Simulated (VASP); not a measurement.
Wanted: the native input for a VASP 6.6.1 run.

```
Task                   : relaxation of the atoms
Functional             : PBEsol
Potentials or basis    : VASP PAW PBE potentials, release 64 (P)
Cutoff                 : 500 eV
k mesh                 : 1 × 1 × 1
Occupations            : gaussian, width 0.02 eV
Spin                   : no spin polarisation
Further INCAR settings : ALGO = Normal; EDIFF = 1e-07; ISYM = 0; IBRION = 2; EDIFFG = -0.005; NSW = 90
```

The structure of P4 lies in POSCAR:

```
P
1.0
   12.0000000000      0.0000000000      0.0000000000
    0.0000000000     12.5000000000      0.0000000000
    0.0000000000      0.0000000000     13.0000000000
P
4
Direct
    0.5651130000      0.5625080000      0.5601040000
    0.5651130000      0.4374920000      0.4398960000
    0.4348870000      0.5625080000      0.4398960000
    0.4348870000      0.4374920000      0.5601040000
```

One way to write it, as run:

INCAR

```
SYSTEM = P
PREC = Accurate
ENCUT = 500
EDIFF = 1E-7
ISMEAR = 0
SIGMA = 0.02
LREAL = .False.
LASPH = .True.
NELM = 100
ALGO = Normal
ISIF = 2
LWAVE = .False.
LCHARG = .False.
GGA = PS
IBRION = 2
NSW = 90
EDIFFG = -0.005
ISYM = 0
```

KPOINTS

```
regular mesh
0
Gamma
  1 1 1
  0 0 0
```

Potentials or basis: VASP PAW PBE potentials, release 64 (P).

The run is started by

```bash
$ cat potpaw_PBE.64/P/POTCAR > POTCAR
$ mpirun -np 1 vasp_std > vasp.out
```

Results of the run:

```json
{"Energy gained by relaxing": "2.1 meV/atom", "Ionic steps": "3", "Gap between the frontier levels": "4.99 eV"}
```

It took 5.2 min on 1 thread of Intel(R) Xeon(R) Platinum 8559C (Emerald Rapids), with other jobs on the host, peak memory 1.5 GiB.
